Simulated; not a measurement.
The calculation used DFT PBE, scalar-relativistic, plane waves, PAW. All cells share a 420 eV cutoff and Γ-centred k meshes spaced at most about 0.3 Å⁻¹ (about 0.25 or finer for metals, 2π included). Spin is collinear.

Each guess is relaxed in cell and atoms at zero pressure, on a coarse mesh first where it starts far from rest and then on a converged one. The steps can't lower the symmetry of the start, but it can rise. Energies are static (0 K, no zero-point motion).

Two unrelaxed guesses for CoW₂:

A. (collinear spin from parallel moments)

```
Co W
1.0
     2.78592    0.00000    0.00000
    -1.39296    2.41268    0.00000
     0.00000    0.00000   13.42526
Co W
2 4
Direct
  0.33333 0.66667 0.25000
  0.66667 0.33333 0.75000
  0.33333 0.66667 0.91667
  0.33333 0.66667 0.58333
  0.66667 0.33333 0.08333
  0.66667 0.33333 0.41667
```

B. (collinear spin from parallel moments)

```
Co W
1.0
     2.73439    0.00000    0.00000
    -1.36720    2.36805    0.00000
     0.00000    0.00000   13.93601
Co W
2 4
Direct
  0.33333 0.66667 0.75000
  0.66667 0.33333 0.25000
  0.33333 0.66667 0.08333
  0.33333 0.66667 0.41667
  0.66667 0.33333 0.58333
  0.66667 0.33333 0.91667
```

Question: Do they relax into the same structure? If not, which is lower?

Answer: Yes. Both fall into one structure. A: P6_3/mmc at 15.0 Å³/atom → P6_3/mmc (2H molybdenite type) at 14.5 Å³/atom; B: P6_3/mmc at 15.0 Å³/atom → P6_3/mmc (2H molybdenite type) at 14.5 Å³/atom. Conventional cell: a = 2.752 Å, c = 13.272 Å. Around Co lie 6 W at 2.62 Å and 6 Co at 2.75 Å; around W lie 3 Co at 2.62 Å, 6 W at 2.75 Å and 3 W at 2.94 Å.

```yaml
crystal:
  lattice:
    - [2.75224, 0.00000, 0.00000]
    - [-1.37612, 2.38351, 0.00000]
    - [0.00000, 0.00000, 13.27187]
  atoms:
    - { symbol: Co, position: [0.33333, 0.66667, 0.25000] }
    - { symbol: Co, position: [0.66667, 0.33333, 0.75000] }
    - { symbol: W, position: [0.33333, 0.66667, 0.90691] }
    - { symbol: W, position: [0.33333, 0.66667, 0.59309] }
    - { symbol: W, position: [0.66667, 0.33333, 0.09309] }
    - { symbol: W, position: [0.66667, 0.33333, 0.40691] }
```

Ends held by symmetry can be saddle points. Even the lowest of the cells shown lies +0.30 eV/atom against the elements. These runs have no spin–orbit coupling, which can matter for W. The magnetic state reached may not be the lowest. Some types were kept out of the candidates beforehand, so the set may lack a known form.
